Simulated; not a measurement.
SiS2 (CdCl2 type), relaxed with r2SCAN+rVV10, was run in a PAW code under altered settings. All numbers are computed, without spin polarisation but where a row says otherwise.

```xyz
3
Lattice="1.6411 0.9475 5.9319 -1.6411 0.9475 5.9319 0.0000 -1.8949 5.9319" Properties=species:S:1:pos:R:3 pbc="T T T"
Si    0.0000    0.0000    0.0000
S     0.0000    0.0000    4.6203
S     0.0000    0.0000   13.1754
```

The base run's other keys:
```yaml
kpoints:
  mp_grid: { grid: [4, 4, 4] }
hamiltonian:
  xc: hse06
scf:
  occupations: { method: fixed }
  n_extra_bands: 4
```

It takes 14 iterations with 1099 plane waves at 420 eV and 13 k points, and leaves a mean stress of -0.08 GPa. The gap over this mesh is 2.230 eV. It ran on 4 threads of Arm Neoverse N1, on a shared host.

Outcomes, with energy and stress as changes against the base:
```csv
setting,outcome,ΔF (meV/atom),Δ mean stress (GPa),gap on the mesh (eV),iterations,wall time
"PBE hybrid, exx coeff 0.4, omega 0.2078 1/Å",converged,–,-1.8,2.792,18,11 s
"PBE hybrid, exx coeff 0.05, omega 0.2078 1/Å",converged,–,+2.5,1.521,12,10 s
"PBE hybrid, exx coeff 0.75, omega 0.1 1/Å",converged,–,-6.2,5.220,21,13 s
"PBE hybrid, exx coeff 0.2, omega 0.1 1/Å",converged,–,+0.5,2.314,14,11 s
basis.ecutwfc: 500,converged,-0.3,0.0,2.230,14,15 s
```
A dash marks a value that wasn't obtained or can't be compared. Stress is positive in compression. The base took 11 s.

- PBE hybrid, exx coeff 0.4, omega 0.2078 1/Å. That is 40 % exact exchange, screened with ω = 0.2078 1/Å, against HSE06's 25 % screened at 0.208 1/Å. The mean stress moves by -1.8 GPa and the gap on the mesh by +0.562 eV (to 2.792). Totals of different functionals aren't comparable.
- PBE hybrid, exx coeff 0.05, omega 0.2078 1/Å. That is 5 % exact exchange, screened with ω = 0.2078 1/Å, against HSE06's 25 % screened at 0.208 1/Å. The mean stress moves by +2.5 GPa and the gap on the mesh by -0.710 eV (to 1.521). Totals of different functionals aren't comparable.
- PBE hybrid, exx coeff 0.75, omega 0.1 1/Å. That is 75 % exact exchange, screened with ω = 0.1 1/Å, against HSE06's 25 % screened at 0.208 1/Å. The mean stress moves by -6.2 GPa and the gap on the mesh by +2.989 eV (to 5.220). Totals of different functionals aren't comparable. The program warns that on this mesh the truncation of the exchange isn't bounded, so part of the change can be an error of the mesh.
- PBE hybrid, exx coeff 0.2, omega 0.1 1/Å. That is 20 % exact exchange, screened with ω = 0.1 1/Å, against HSE06's 25 % screened at 0.208 1/Å. The mean stress moves by +0.5 GPa and the gap on the mesh by +0.083 eV (to 2.314). Totals of different functionals aren't comparable. The program warns that on this mesh the truncation of the exchange isn't bounded, so part of the change can be an error of the mesh.

Within 1 meV an atom, 0.1 GPa and 0.005 eV of the base stay: basis.ecutwfc: 500.

The stress of a hybrid is loosely converged in these runs.

The meshes of the hybrids are coarse, so their gaps aren't converged to the digits shown.
